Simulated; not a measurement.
## Relaxing cobalt (bcc)

All numbers below come from DFT, r2SCAN, plane waves (500 eV) with PAW, scalar-relativistic. (PAW data from PBE, frozen cores regenerated.)

k-point mesh 16×16×16, Fermi-Dirac smearing 0.1 eV, no spin polarisation. Cell and atoms relax.

Starting structure:

```yaml
crystal:
  lattice:
    - [-1.4041371717, 1.4041371717, 1.4041371717]
    - [1.4041371717, -1.4041371717, 1.4041371717]
    - [1.4041371717, 1.4041371717, -1.4041371717]
  atoms:
    - { symbol: Co, position: [0.0, 0.0, 0.0] }
hamiltonian:
  xc: r2scan
  pseudopotentials:
    kind: paw
    paw:
      Co: "pseudopotentials/Co.paw"
basis:
  ecutwfc: 500
  fft_grid_basis: typed
kpoints:
  mp_grid: { grid: [16, 16, 16], shift: [0, 0, 0] }
magnetization:
  spin_polarized: false
scf:
  occupations: { method: fermi_dirac, width: 0.1 }
relax:
  max_steps: 60
  f_tol: 0.01
  cell: {}
output:
  write_density: true
  write_potential: true
  elf: true
  volumetric_format: npy
```

What cell does the relaxation end in?

Im-3m with a = 2.730 Å; 10.18 Å³ per atom against 11.07 at the start (-8.1 %).

How much energy does the relaxation gain?

56.1 meV per atom.

Spin polarisation is off here; a magnetic state may lie lower.

The r2SCAN relaxation behind this took 35 s of wall time on one thread of Intel Xeon Platinum 8259CL (Skylake/Cascade Lake). Launch command: `dft run input.yaml --threads 1 --pin off --max-ram 3584MiB --backend cpu --events-out ev --progress --plain --runs-dir out`. The host was shared, and the program was a development build.
